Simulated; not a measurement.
All numbers below come from an electronic-structure code, DFT PBE, scalar-relativistic, plane waves, PAW. Cutoff 420 eV, Γ-centred meshes of about 0.25 Å⁻¹ or finer for metals and 0.3 Å⁻¹ for insulators (2π included), Gaussian smearing. Collinear spin where magnetic atoms keep a moment.

All energies are static (0 K, no zero-point motion).

Two relaxed structures of MnSiO:

A. (ferromagnetic moments up to 2.4 μB)

```
Mn Si O
1.0
     2.77359    0.00000    0.00000
     0.00000    5.13297    0.00000
     0.00000    0.00000    4.98202
Mn Si O
2 2 2
Direct
  0.00000 0.00000 0.11032
  0.50000 0.50000 0.88968
  0.50000 0.00000 0.74306
  0.00000 0.50000 0.25694
  0.50000 0.00000 0.41604
  0.00000 0.50000 0.58396
```

B. (ferromagnetic moments up to 2.7 μB)

```
Mn Si O
1.0
     2.75514    0.00000    0.00000
     0.00000    2.75514    0.00000
     0.00000    0.00000    4.43504
Mn Si O
1 1 1
Direct
  0.50000 0.50000 0.04109
  0.00000 0.00000 0.70743
  0.00000 0.00000 0.33397
```

Question: Which form is favoured at zero pressure, and by what margin per atom?

Answer: A is lower, by 23 meV/atom. A has space group Pmmn (No. 59), 11.8 Å³/atom and no gap on its mesh; B has space group P4mm (No. 99), 11.2 Å³/atom and no gap. Counting O atoms around Mn and Si (those within 1.25 times the shortest such distance or 1.15 times the sum of covalent radii), A has Mn 2, Si 1 and B has Mn 4, Si 1. The lower one is the more open, so pressure narrows the difference. Both come from trial cells of a structure search, whose lowest cell (P6_3mc, 11.8 Å³/atom) lies 56 meV/atom below the lower of the two.

The k mesh leaves some 4 meV/atom of noise in the energy of each metallic cell. No Hubbard U is applied to the 3d shell of Mn. Another magnetic order may lie lower. Cells relaxed within their symmetry can be saddle points. Some structure types and database cells were kept out of the candidates from the start, so a known form may be missing.

Cost: 3 of the runs behind this (PBE cell relaxation; inputs of 3 to 6 atoms) took 1.9 to 5.5 min of wall time each, on one thread of Intel Xeon at 2.7 GHz. Launch command: `dft run input.yaml --threads 1 --pin off --max-ram 2560MiB --backend cpu --events-out ev --progress --plain --runs-dir out`. The hosts were shared, so the times are rough. The program was a development build.
